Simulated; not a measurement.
Simulated. Plane-wave DFT: an element X is put into a periodic supercell of the crystal below and the atoms relax. X is one of the candidates, and is told by the neutral defect's formation energy over the elements (uncorrected), its moments where the run had spin, and its relaxed neighbours, eight at most.

```
cell
1.0
     0.0000    3.8737    3.8737
     3.8737    0.0000    3.8737
     3.8737    3.8737    0.0000
La Pt
2 4
Direct
  0.7500 0.7500 0.7500
  0.5000 0.5000 0.5000
  0.1250 0.1250 0.1250
  0.6250 0.1250 0.1250
  0.1250 0.6250 0.1250
  0.1250 0.1250 0.6250
```

| quantity | value |
| --- | --- |
| host atoms in supercell | 24 |
| functional | PBEsol |
| wave cutoff | 420 eV |
| k mesh | 3, 3, 3 |
| k shift | 0, 0, 0 mesh steps |
| gaussian smearing | 0.05 eV |
| start displacement | 0.05 angstrom |
| electrons started on | no chosen atoms |
| candidate elements | Ca, Sc, Y, Gd, Yb, Lu |
| found formation energy | 0.923 eV |
| found largest move from host sites | 0.165 angstrom |

```json
{"supercell vector": "A", "supercell times a (host cell vectors)": "-1", "supercell times b (host cell vectors)": "-1", "supercell times c (host cell vectors)": "1"}
{"supercell vector": "B", "supercell times a (host cell vectors)": "1", "supercell times b (host cell vectors)": "-1", "supercell times c (host cell vectors)": "1"}
{"supercell vector": "C", "supercell times a (host cell vectors)": "-1", "supercell times b (host cell vectors)": "1", "supercell times c (host cell vectors)": "1"}
```

```tsv
change element	change kind	change place a (host cell vectors)	change place b (host cell vectors)	change place c (host cell vectors)
X	on Pt	-0.875	0.125	1.125
```

```
found neighbour element  found neighbour distance (angstrom)
                     Pt                                2.719
                     Pt                                2.719
                     Pt                                2.719
                     Pt                                2.719
                     Pt                                2.719
                     Pt                                2.719
                     La                                3.376
                     La                                3.376
```

**Question.** Which element is X?

**Answer.** Lu.

Caveats: one random start near the defect, so other minima are possible; the supercell is small.

Wall time of the runs: PBEsol single point (24 atoms), 5 s; PBEsol cell relaxation (6 atoms), 10 s; PBEsol relaxation (24 atoms), 4.3 min. They ran on 8 threads of Arm Neoverse V1. Launch command: `dft run input.yaml --threads 8 --pin off --max-ram 14336MiB --backend cpu --events-out ev --progress --plain --runs-dir out`. Each time covers all that its run computed. The machines were shared, so the times are rough. The program was a development build.
